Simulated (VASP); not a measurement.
The system is TlBr.

```xyz
2
Lattice="3.6990 0.0000 0.0000 0.0000 3.6990 0.0000 0.0000 0.0000 5.0173" Properties=species:S:1:pos:R:3 pbc="T T T"
Tl    1.8495    1.8495    2.5086
Br    0.0000    0.0000    0.0000
```

The cell was built by a generator and needn't be a form met in nature.

| Quantity | Value |
| --- | --- |
| Program | VASP 6.6.1 |
| Task | relaxation of cell and atoms |
| Functional | PBE |
| Potentials or basis | VASP PAW PBE potentials, release 64 (Tl_d, Br) |
| Cutoff | 600 eV |
| k mesh | 7 × 7 × 6 |
| Occupations | gaussian, width 0.05 eV |
| Spin | no spin polarisation |

At the start: pressure -0.8 GPa; volume 34.32 Å³/atom.

Q: Where does the relaxation end?

A: Over 17 steps the energy falls by 169.7 meV/atom and the volume is 33.26 Å³/atom (-3.1 %); space group Pm-3m (No. 221, to 0.05 Å).

Step by step:
```
step  energy change (eV)  largest force (eV/Å)  pressure (GPa)  volume (Å³)
   1              0.0000                0.0000           -0.82        68.65
   2             -0.1794                0.0000           -0.24        66.75
   3             -0.2904                0.0000            0.65        64.37
   4             -0.2259                0.0000            3.54        58.46
   5             -0.3163                0.0000            1.53        62.30
   6             -0.3384                0.0000            0.21        65.81
   7             -0.3393                0.0000           -0.06        66.70
   8             -0.3393                0.0000           -0.06        66.61
   9             -0.3392                0.0000            0.03        66.44
  10             -0.3392                0.0000           -0.01        66.53
  11             -0.3394                0.0000            0.02        66.47
  12             -0.3394                0.0000            0.03        66.43
  13             -0.3395                0.0000            0.06        66.35
  14             -0.3395                0.0000            0.03        66.39
  15             -0.3395                0.0000            0.04        66.37
  16             -0.3395                0.0000            0.04        66.37
  17             -0.3395                0.0000           -0.01        66.52
```

Final structure:
```
Tl Br
1.0
     4.05069    0.00000    0.00000
     0.00000    4.05069    0.00000
     0.00000    0.00000    4.05386
Tl Br
1 1
Direct
  0.50000 0.50000 0.50000
  0.00000 0.00000 0.00000
```

Run time: the PBE cell relaxation behind this (2 atoms in its input) took 11 min (wall time) on one MPI rank of AMD EPYC 7571. Command: `mpirun -np 1 vasp_std > vasp.out`. The host was shared, so the time is rough.
